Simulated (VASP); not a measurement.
# CdSe (F-43m) in VASP: notebook

The runs below take CdSe through band structure, with r2SCAN, TB-mBJ, LDA, HSE06.

Program: VASP 6.6.1. These are calculated values, not measurements. Logs are shortened: lines on timing, memory, paths and dates and some standing lists are left out, and cuts for length are marked.

### 1 The crystal as given

It takes space group F-43m (No. 216, cubic). Conventional cell: a = 6.092 Å, b = 6.092 Å, c = 6.092 Å, α = 90.00°, β = 90.00°, γ = 90.00°. Cd (site symmetry -43m) is surrounded by 4 Se at 2.64 Å. Se (site symmetry -43m) is surrounded by 4 Cd at 2.64 Å.

The cell was built by a generator and needn't be a form met in nature.

### 2 Band structure, r2SCAN

The input, INCAR:

```
SYSTEM = CdSe
PREC = Accurate
ENCUT = 520
EDIFF = 1E-6
ISMEAR = 0
SIGMA = 0.03
LREAL = .FALSE.
LASPH = .TRUE.
NELM = 80
ALGO = Normal
ISIF = 2
LWAVE = .FALSE.
LCHARG = .FALSE.
METAGGA = R2SCAN
LMIXTAU = .TRUE.
NBANDS = 16
```

The input, KPOINTS:

```
regular mesh
0
G
  8 8 8
  0 0 0
```

The input, POSCAR:

```
CdSe                                    
1.0
    0.0000000000      3.0462071948      3.0462071948
    3.0462071948      0.0000000000      3.0462071948
    3.0462071948      3.0462071948      0.0000000000
  Cd              Se            
     1     1
Direct
     0.0000000000000000    0.0000000000000000    0.0000000000000000
     0.2500000000000000    0.2500000000000000    0.2500000000000000
```

The input, KPOINTS_OPT:

```
explicit points
159
Reciprocal
 0.0000000000  0.0000000000  0.0000000000 1
 0.0357142857  0.0000000000  0.0357142857 1
 0.0714285714  0.0000000000  0.0714285714 1
 0.1071428571  0.0000000000  0.1071428571 1
 0.1428571429  0.0000000000  0.1428571429 1
 0.1785714286  0.0000000000  0.1785714286 1
[... 151 lines left out ...]
 0.4250000000  0.0000000000  0.4250000000 1
 0.4500000000  0.0000000000  0.4500000000 1
```

Potentials or basis: VASP PAW PBE potentials, release 64 (Cd, Se).

Launch:

```
> cat potpaw_PBE.64/Cd/POTCAR potpaw_PBE.64/Se/POTCAR > POTCAR
> mpirun -np 1 vasp_std > vasp.out
```

OUTCAR:

```text
SYSTEM = CdSe
   PREC = Accurate
   ENCUT = 520
   EDIFF = 1E-6
   ISMEAR = 0
   LREAL = .FALSE.
   LASPH = .TRUE.
   NELM = 80
   ISIF = 2
   METAGGA = R2SCAN

 ion  position               nearest neighbor table
   1  0.000  0.000  0.000-   2 2.64   2 2.64   2 2.64   2 2.64
   2  0.250  0.250  0.250-   1 2.64   1 2.64   1 2.64   1 2.64

  LATTYP: Found a face centered cubic cell.
 ALAT       =     6.0924143896

  Lattice vectors:

 A1 = (   0.0000000000,   3.0462071948,   3.0462071948)
 A2 = (   3.0462071948,   0.0000000000,   3.0462071948)
 A3 = (   3.0462071948,   3.0462071948,   0.0000000000)

Analysis of symmetry for initial positions (statically):
=====================================================================
 Subroutine PRICEL returns:
 Original cell was already a primitive cell.

 Routine SETGRP: Setting up the symmetry group for a
 face centered cubic supercell.

 Subroutine GETGRP returns: Found 24 space group operations
 (whereof 24 operations were pure point group operations)
 out of a pool of 48 trial point group operations.

The static configuration has the point symmetry T_d .

Analysis of symmetry for dynamics (positions and initial velocities):
=====================================================================
 Subroutine PRICEL returns:
 Original cell was already a primitive cell.

 Routine SETGRP: Setting up the symmetry group for a
 face centered cubic supercell.

 Subroutine GETGRP returns: Found 24 space group operations
 (whereof 24 operations were pure point group operations)
 out of a pool of 48 trial point group operations.

The dynamic configuration has the point symmetry T_d .

 Subroutine INISYM returns: Found 24 space group operations
 (whereof 24 operations are pure point group operations),
 and found     1 'primitive' translations

----------------------------------------------------------------------------------------

                                     Primitive cell

  volume of cell :      56.5338

  direct lattice vectors                    reciprocal lattice vectors
     0.000000000  3.046207195  3.046207195    -0.164138540  0.164138540  0.164138540
     3.046207195  0.000000000  3.046207195     0.164138540 -0.164138540  0.164138540
     3.046207195  3.046207195  0.000000000     0.164138540  0.164138540 -0.164138540

  length of vectors
     4.307987529  4.307987529  4.307987529     0.284296290  0.284296290  0.284296290

  position of ions in fractional coordinates (direct lattice)
     0.000000000  0.000000000  0.000000000
     0.250000000  0.250000000  0.250000000

[... 77 lines left out ...]
   LREAL  =      F    real-space projection
   EDIFFG = 0.1E-04   stopping-criterion for IOM
   NSW    =      0    number of steps for IOM
   IBRION =     -1    ionic relax: 0-MD 1-quasi-New 2-CG
   NFREE  =      0    steps in history (QN), initial steepest desc. (CG)
   ISIF   =      2    stress and relaxation
   ISYM   =      2    0-nonsym 1-usesym 2-fastsym
   POTIM  = 0.5000    time-step for ionic-motion
   TEBEG  =    0.0;   TEEND  =   0.0 temperature during run
   PSTRESS=    0.0 pullay stress
   NELECT =      18.0000    total number of electrons
   NUPDOWN=      -1.0000    fix difference up-down
   EMIN   =  10.00;   EMAX   =-10.00  energy-range for DOS
   EFERMI =   0.00;   METHOD = LEGACY
   ISMEAR =     0;   SIGMA  =   0.03  broadening in eV -4-tet -1-fermi 0-gaus
   EFERMI_NEDOS =   21; number of points for ismear=-14 and -15
   IALGO  =     38    algorithm
   IMIX   =      4    mixing-type and parameters
     AMIX     =   0.40;   BMIX     =  1.00
     AMIX_MAG =   1.60;   BMIX_MAG =  1.00
  volume/ion in A,a.u.               =      28.27       190.75
  Fermi-wavevector in a.u.,A,eV,Ry     =   1.117883  2.112492 17.002679  1.249662
  Thomas-Fermi vector in A             =   2.254509
   LORBIT       =      0    0 simple, 1 ext, 2 COOP (PROOUT), +10 PAW based schemes
   METAGGA = R2SCAN    functional components
   LHFCALC =     F    Hartree Fock is set to
   AEXX    =    0.0000 exact exchange contribution
   IVDW    =     0    specifies the selected vdW correction
   LEPSILON=     F    determine dielectric tensor
   LRPA    =     F    only Hartree local field effects (RPA)
 non-spin polarized calculation
 Gauss-broadening in eV      SIGMA  =   0.03
  energy-cutoff  :      520.00
  volume of cell :       56.53
 maximum number of plane-waves:      1540
   NGX = 17   NGY = 17   NGZ = 17

 number of electron      18.0000004 magnetization

 Free energy of the ion-electron system (eV)
  ---------------------------------------------------
  ext. energy  EPLUGINS =         0.00000000
  ---------------------------------------------------
  free energy    TOTEN  =       -35.91000915 eV

  energy without entropy =      -35.91000915  energy(sigma->0) =      -35.91000915

 E-fermi :   0.7326     XC(G=0):  -9.4042

 val. band max:        0.6039672852   @ k =   0.0000   0.0000   0.0000
 cond. band min:       1.6791194596   @ k =   0.0000   0.0000   0.0000
 fundamental gap:      1.0751521744
 Fermi energy:         0.7326059256

 k-point     1 :       0.0000    0.0000    0.0000
  band No.  band energies     occupation
      1     -12.3878      2.00000
      2      -7.5457      2.00000
      3      -7.5457      2.00000
      4      -7.5457      2.00000
      5      -7.1489      2.00000
      6      -7.1489      2.00000
[... 433 lines left out ...]
      3      -7.3836      2.00000
      4      -7.1683      2.00000
      5      -7.1322      2.00000
      6      -6.7599      2.00000
[... 8 lines left out ...]
     15      12.8533      0.00000
     16      13.8787      0.00000

 [... further k-points ...]

------------------------ aborting loop because EDIFF is reached ----------------------------------------

  FORCE on cell =-STRESS in cart. coord.  units (eV):
  Direction    XX          YY          ZZ          XY          YZ          ZX
  --------------------------------------------------------------------------------------
  -------------------------------------------------------------------------------------
  Total        0.4788869      0.4788869      0.4788869      0.0000000      0.0000000      0.0000000
  in kB       13.5717301     13.5717301     13.5717301      0.0000000      0.0000000      0.0000000
  external PRESSURE =      13.5717301 kB  Pullay stress =       0.0000000 kB

 VOLUME and BASIS-vectors are now :
 -----------------------------------------------------------------------------
  energy-cutoff  :      520.00
  volume of cell :       56.53
      direct lattice vectors                 reciprocal lattice vectors
     0.000000000  3.046207195  3.046207195    -0.164138540  0.164138540  0.164138540
     3.046207195  0.000000000  3.046207195     0.164138540 -0.164138540  0.164138540
     3.046207195  3.046207195  0.000000000     0.164138540  0.164138540 -0.164138540

 POSITION                                       TOTAL-FORCE (eV/Angst)
 -----------------------------------------------------------------------------------
      0.00000      0.00000      0.00000        -0.000000     -0.000000     -0.000000
      1.52310      1.52310      1.52310         0.000000      0.000000      0.000000
 -----------------------------------------------------------------------------------
    total drift:                               -0.000002     -0.000002     -0.000002

  FREE ENERGIE OF THE ION-ELECTRON SYSTEM (eV)
  ---------------------------------------------------
  free  energy   TOTEN  =       -35.9100091519 eV

  energy  without entropy=      -35.9100091519  energy(sigma->0) =      -35.91000915
```

OSZICAR:

```text
N       E                     dE             d eps       ncg     rms          rms(c)
DAV:   1     0.776610559485E+02    0.77661E+02   -0.89618E+03   928   0.104E+03
DAV:   2    -0.365043887085E+02   -0.11417E+03   -0.10839E+03  1128   0.253E+02
DAV:   3    -0.407686538869E+02   -0.42643E+01   -0.42581E+01  1104   0.518E+01
DAV:   4    -0.407861172494E+02   -0.17463E-01   -0.17463E-01  1184   0.333E+00
DAV:   5    -0.407862380566E+02   -0.12081E-03   -0.12081E-03  1144   0.238E-01    0.588E+00
DAV:   6    -0.357862772273E+02    0.50000E+01   -0.33874E+00   968   0.251E+01    0.800E+00
DAV:   7    -0.358690909943E+02   -0.82814E-01   -0.36154E-01   928   0.638E+00    0.443E+00
DAV:   8    -0.357514720582E+02    0.11762E+00   -0.29901E-01   944   0.436E+00    0.738E-01
DAV:   9    -0.359064587273E+02   -0.15499E+00   -0.10754E-01  1008   0.260E+00    0.540E-01
DAV:  10    -0.358951749860E+02    0.11284E-01   -0.99029E-03   952   0.856E-01    0.354E-01
[... 41 further cycles ...]
DAV:   5    -0.308545661722E+04   -0.31180E-02     1144
DAV:   6    -0.308545665603E+04   -0.38810E-04     1216
DAV:   7    -0.308545665654E+04   -0.51110E-06      904
       N       E                     dE             ncg
DAV:   1     0.902947475920E+04   -0.75447E+04      456
DAV:   2     0.745295339999E+04   -0.15765E+04      536
DAV:   3     0.739760695776E+04   -0.55346E+02      520
DAV:   4     0.739740650145E+04   -0.20046E+00      592
DAV:   5     0.739740508576E+04   -0.14157E-02      552
DAV:   6     0.739740506789E+04   -0.17873E-04      592
DAV:   7     0.739740506764E+04   -0.24538E-06      448
```

Wall time 3.2 min (1 thread of Intel Xeon Platinum 8259CL at 2.50GHz (Skylake/Cascade Lake), shared host); peak memory 0.2 GiB.

Results:

- Free energy: -35.9100 eV
- Pressure: 1.4 GPa
- Band gap on the k mesh: 1.08 eV, direct
- Band gap along the path: 1.08 eV, direct

Levels at the corners of the path, in eV from the valence-band top:
| point | band 6 | band 7 | band 8 | band 9 | band 10 | band 11 | band 12 | band 13 |
| --- | --- | --- | --- | --- | --- | --- | --- | --- |
| Γ | -7.75 | 0.00 | 0.00 | 0.00 | 1.08 | 6.47 | 6.47 | 6.47 |
| X | -7.38 | -4.06 | -1.87 | -1.87 | 3.47 | 4.15 | 9.67 | 10.93 |
| X | -7.38 | -4.06 | -1.87 | -1.87 | 3.47 | 4.15 | 9.67 | 10.93 |
| W | -7.26 | -3.95 | -2.26 | -2.22 | 5.51 | 5.51 | 7.06 | 8.03 |
| W | -7.26 | -3.95 | -2.26 | -2.22 | 5.51 | 5.51 | 7.06 | 8.03 |
| K | -7.30 | -3.99 | -2.55 | -1.53 | 4.09 | 5.56 | 8.74 | 9.19 |
| K | -7.30 | -3.99 | -2.55 | -1.53 | 4.09 | 5.56 | 8.74 | 9.19 |
| Γ | -7.75 | 0.00 | 0.00 | 0.00 | 1.08 | 6.47 | 6.47 | 6.47 |
| Γ | -7.75 | 0.00 | 0.00 | 0.00 | 1.08 | 6.47 | 6.47 | 6.47 |
| L | -7.45 | -4.40 | -0.75 | -0.75 | 2.86 | 6.93 | 6.93 | 7.81 |
| L | -7.45 | -4.40 | -0.75 | -0.75 | 2.86 | 6.93 | 6.93 | 7.81 |
| U | -7.30 | -3.99 | -2.55 | -1.53 | 4.09 | 5.56 | 8.74 | 9.19 |
| U | -7.30 | -3.99 | -2.55 | -1.53 | 4.09 | 5.56 | 8.74 | 9.19 |
| W | -7.26 | -3.95 | -2.26 | -2.22 | 5.51 | 5.51 | 7.06 | 8.03 |
| W | -7.26 | -3.95 | -2.26 | -2.22 | 5.51 | 5.51 | 7.06 | 8.03 |
| L | -7.45 | -4.40 | -0.75 | -0.75 | 2.86 | 6.93 | 6.93 | 7.81 |
| L | -7.45 | -4.40 | -0.75 | -0.75 | 2.86 | 6.93 | 6.93 | 7.81 |
| K | -7.30 | -3.99 | -2.55 | -1.53 | 4.09 | 5.56 | 8.74 | 9.19 |
| U | -7.30 | -3.99 | -2.55 | -1.53 | 4.09 | 5.56 | 8.74 | 9.19 |
| X | -7.38 | -4.06 | -1.87 | -1.87 | 3.47 | 4.15 | 9.67 | 10.93 |

Caveat: the PAW data sets were made with another functional, which shifts forces and pressure a little.

### 3 Band structure, TB-mBJ

POSCAR is that of step 2.

The input, INCAR.step1:

```
SYSTEM = CdSe
PREC = Accurate
ENCUT = 520
EDIFF = 1E-5
ISMEAR = 0
SIGMA = 0.03
LREAL = .FALSE.
LASPH = .TRUE.
NELM = 80
ALGO = Normal
ISIF = 2
LWAVE = .TRUE.
LCHARG = .FALSE.
NBANDS = 16
GGA = PE
```

The input, INCAR.step2:

```
SYSTEM = CdSe
PREC = Accurate
ENCUT = 520
EDIFF = 1E-6
ISMEAR = 0
SIGMA = 0.03
LREAL = .FALSE.
LASPH = .TRUE.
NELM = 80
ALGO = Normal
ISIF = 2
LWAVE = .FALSE.
LCHARG = .FALSE.
METAGGA = MBJ
NBANDS = 16
ISTART = 1
```

KPOINTS is that of step 2.

KPOINTS_OPT is that of step 2.

Potentials or basis: VASP PAW PBE potentials, release 64 (Cd, Se).

Launch:

```
> cat potpaw_PBE.64/Cd/POTCAR potpaw_PBE.64/Se/POTCAR > POTCAR
> cp INCAR.step1 INCAR
> mpirun -np 1 vasp_std > vasp.out
> cp INCAR.step2 INCAR
> mpirun -np 1 vasp_std > vasp.out
```

Wall time 2.3 min (1 thread of Intel Xeon Platinum 8259CL at 2.50GHz (Skylake/Cascade Lake), shared host); peak memory 0.22 GiB.

It converged, with:

| Property | Result |
| --- | --- |
| Band gap on the k mesh | 1.94 eV, direct |
| Band gap along the path | 1.94 eV, direct |

Levels at the corners of the path, in eV from the valence-band top:
| point | band 5 | band 6 | band 7 | band 8 | band 9 | band 10 | band 11 | band 12 | band 13 | band 14 |
| --- | --- | --- | --- | --- | --- | --- | --- | --- | --- | --- |
| Γ | -7.45 | -7.45 | 0.00 | 0.00 | 0.00 | 1.94 | 6.76 | 6.76 | 6.76 | 11.14 |
| X | -7.39 | -7.09 | -3.58 | -1.64 | -1.64 | 4.15 | 4.61 | 10.10 | 11.26 | 11.26 |
| X | -7.39 | -7.09 | -3.58 | -1.64 | -1.64 | 4.15 | 4.61 | 10.10 | 11.26 | 11.26 |
| W | -7.44 | -6.99 | -3.47 | -1.98 | -1.91 | 5.81 | 6.00 | 7.48 | 8.38 | 11.62 |
| W | -7.44 | -6.99 | -3.47 | -1.98 | -1.91 | 5.81 | 6.00 | 7.48 | 8.38 | 11.62 |
| K | -7.42 | -7.02 | -3.50 | -2.21 | -1.34 | 4.65 | 5.95 | 9.08 | 9.33 | 9.79 |
| K | -7.42 | -7.02 | -3.50 | -2.21 | -1.34 | 4.65 | 5.95 | 9.08 | 9.33 | 9.79 |
| Γ | -7.45 | -7.45 | 0.00 | 0.00 | 0.00 | 1.94 | 6.76 | 6.76 | 6.76 | 11.14 |
| Γ | -7.45 | -7.45 | 0.00 | 0.00 | 0.00 | 1.94 | 6.76 | 6.76 | 6.76 | 11.14 |
| L | -7.43 | -7.17 | -3.87 | -0.66 | -0.66 | 3.50 | 7.17 | 7.17 | 8.48 | 11.24 |
| L | -7.43 | -7.17 | -3.87 | -0.66 | -0.66 | 3.50 | 7.17 | 7.17 | 8.48 | 11.24 |
| U | -7.42 | -7.02 | -3.50 | -2.21 | -1.34 | 4.65 | 5.95 | 9.08 | 9.33 | 9.79 |
| U | -7.42 | -7.02 | -3.50 | -2.21 | -1.34 | 4.65 | 5.95 | 9.08 | 9.33 | 9.79 |
| W | -7.44 | -6.99 | -3.47 | -1.98 | -1.91 | 5.81 | 6.00 | 7.48 | 8.38 | 11.62 |
| W | -7.44 | -6.99 | -3.47 | -1.98 | -1.91 | 5.81 | 6.00 | 7.48 | 8.38 | 11.62 |
| L | -7.43 | -7.17 | -3.87 | -0.66 | -0.66 | 3.50 | 7.17 | 7.17 | 8.48 | 11.24 |
| L | -7.43 | -7.17 | -3.87 | -0.66 | -0.66 | 3.50 | 7.17 | 7.17 | 8.48 | 11.24 |
| K | -7.42 | -7.02 | -3.50 | -2.21 | -1.34 | 4.65 | 5.95 | 9.08 | 9.33 | 9.79 |
| U | -7.42 | -7.02 | -3.50 | -2.21 | -1.34 | 4.65 | 5.95 | 9.08 | 9.33 | 9.79 |
| X | -7.39 | -7.09 | -3.58 | -1.64 | -1.64 | 4.15 | 4.61 | 10.10 | 11.26 | 11.26 |

Caveat: the PAW data sets were made with another functional, which shifts forces and pressure a little.

### 4 Band structure, TB-mBJ, spin-orbit coupling, no magnetisation

POSCAR is that of step 3.

INCAR.step1, as its differences from that of step 3:

```diff
@@ -13,3 +13,7 @@
 LCHARG = .FALSE.
-NBANDS = 16
+MAGMOM = 0 0 0 0 0 0
+LORBIT = 11
+LSORBIT = .TRUE.
+GGA_COMPAT = .FALSE.
+NBANDS = 32
 GGA = PE
```

INCAR.step2, as its differences from that of step 3:

```diff
@@ -13,4 +13,8 @@
 LCHARG = .FALSE.
+MAGMOM = 0 0 0 0 0 0
+LORBIT = 11
+LSORBIT = .TRUE.
+GGA_COMPAT = .FALSE.
 METAGGA = MBJ
-NBANDS = 16
+NBANDS = 32
 ISTART = 1
```

The input, KPOINTS:

```
regular mesh
0
G
  6 6 6
  0 0 0
```

KPOINTS_OPT is that of step 3.

Launch:

```
> cat potpaw_PBE.64/Cd/POTCAR potpaw_PBE.64/Se/POTCAR > POTCAR
> cp INCAR.step1 INCAR
> mpirun -np 1 vasp_ncl > vasp.out
> cp INCAR.step2 INCAR
> mpirun -np 1 vasp_ncl > vasp.out
```

Wall time 8.1 min (1 thread of Intel Xeon Platinum 8259CL at 2.50GHz (Skylake/Cascade Lake), shared host); peak memory 0.38 GiB.

The run converged. Its results:

```
Valence electrons inside the program's atomic spheres : Cd 10.19; Se 4.24
```

Caveat: the PAW data sets were made with another functional, which shifts forces and pressure a little.

(Part 1 of 2 ends here.)
